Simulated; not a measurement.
Method: DFT PBE, scalar-relativistic, plane waves, PAW. All cells share a 420 eV cutoff and Γ-centred k meshes spaced at most about 0.3 Å⁻¹ (about 0.25 or finer for metals, 2π included). No spin polarisation in the final relaxations.

All energies are static (0 K, no zero-point motion). All come from trial cells, and lower structures may exist.

**Question.** Order these relaxed structures of Ga₃B₂As by energy, lowest first, with the energy over the lowest of them.
1.

```cif
data_structure
_symmetry_space_group_name_H-M 'P6/mmm'
_symmetry_Int_Tables_number 191
_cell_length_a 6.2879
_cell_length_b 6.2879
_cell_length_c 2.7237
_cell_angle_alpha 90.000
_cell_angle_beta 90.000
_cell_angle_gamma 120.000
_cell_volume 93.26
loop_
_atom_site_label
_atom_site_type_symbol
_atom_site_symmetry_multiplicity
_atom_site_Wyckoff_symbol
_atom_site_fract_x
_atom_site_fract_y
_atom_site_fract_z
_atom_site_occupancy
Ga1 Ga 3 g 0.50000 0.50000 0.50000 1
B1 B 2 c 0.66667 0.33333 0.00000 1
As1 As 1 a 0.00000 0.00000 0.00000 1
```

2.

```cif
data_structure
_symmetry_space_group_name_H-M 'R-3m:H'
_symmetry_Int_Tables_number 166
_cell_length_a 6.3363
_cell_length_b 6.3363
_cell_length_c 10.1690
_cell_angle_alpha 90.000
_cell_angle_beta 90.000
_cell_angle_gamma 120.000
_cell_volume 353.57
loop_
_atom_site_label
_atom_site_type_symbol
_atom_site_symmetry_multiplicity
_atom_site_Wyckoff_symbol
_atom_site_fract_x
_atom_site_fract_y
_atom_site_fract_z
_atom_site_occupancy
Ga1 Ga 9 e 0.16667 0.33333 0.33333 1
B1 B 6 c 0.33333 0.66667 0.24583 1
As1 As 3 a 0.00000 0.00000 0.00000 1
```

3.

```cif
data_structure
_symmetry_space_group_name_H-M 'Cmmm'
_symmetry_Int_Tables_number 65
_cell_length_a 6.6545
_cell_length_b 8.7470
_cell_length_c 3.1370
_cell_angle_alpha 90.000
_cell_angle_beta 90.000
_cell_angle_gamma 90.000
_cell_volume 182.60
loop_
_atom_site_label
_atom_site_type_symbol
_atom_site_symmetry_multiplicity
_atom_site_Wyckoff_symbol
_atom_site_fract_x
_atom_site_fract_y
_atom_site_fract_z
_atom_site_occupancy
Ga1 Ga 2 a 0.00000 0.00000 0.00000 1
Ga2 Ga 4 f 0.25000 0.75000 0.50000 1
B1 B 4 i 0.50000 0.25856 0.00000 1
As1 As 2 b 0.50000 0.00000 0.00000 1
```

4.

```cif
data_structure
_symmetry_space_group_name_H-M 'P-3m1'
_symmetry_Int_Tables_number 164
_cell_length_a 6.5158
_cell_length_b 6.5158
_cell_length_c 2.7186
_cell_angle_alpha 90.000
_cell_angle_beta 90.000
_cell_angle_gamma 120.000
_cell_volume 99.96
loop_
_atom_site_label
_atom_site_type_symbol
_atom_site_symmetry_multiplicity
_atom_site_Wyckoff_symbol
_atom_site_fract_x
_atom_site_fract_y
_atom_site_fract_z
_atom_site_occupancy
Ga1 Ga 3 e 0.50000 0.50000 0.00000 1
B1 B 2 d 0.66667 0.33333 0.69548 1
As1 As 1 b 0.00000 0.00000 0.50000 1
```

**Answer.** 2 (0 meV/atom), 3 (62 meV/atom), 4 (97 meV/atom), 1 (164 meV/atom). Forms: 2 R-3m; 3 Cmmm; 4 P-3m1; 1 P6/mmm. Counting As or B atoms around Ga (for each partner element, those within 1.25 times its shortest distance or 1.15 times the sum of covalent radii, where it is the nearest in units of that sum or under 1.3; a slash parts the counts of unlike sites): cell 2 has Ga 2; cell 3 has Ga 2/4; cell 4 has Ga 2; cell 1 has Ga 4. Cell 2 holds B–B pairs (shortest 1.61 Å) (bonds between like non-metal atoms; other contacts aren't counted). Even the lowest lies +0.56 eV/atom against the elements.

Cells relaxed within their symmetry can be saddle points. Some types were kept out of the candidates beforehand, so the set may lack a known form.

Cost: 4 of the runs behind this (PBE cell relaxation; inputs of 6 atoms) took 64 s to 3.4 min of wall time each, on one thread of Intel Xeon at 2.7 GHz. Launch command: `dft run input.yaml --threads 1 --pin off --max-ram 2560MiB --backend cpu --events-out ev --progress --plain --runs-dir out`. The hosts were shared, and the program was a development build.
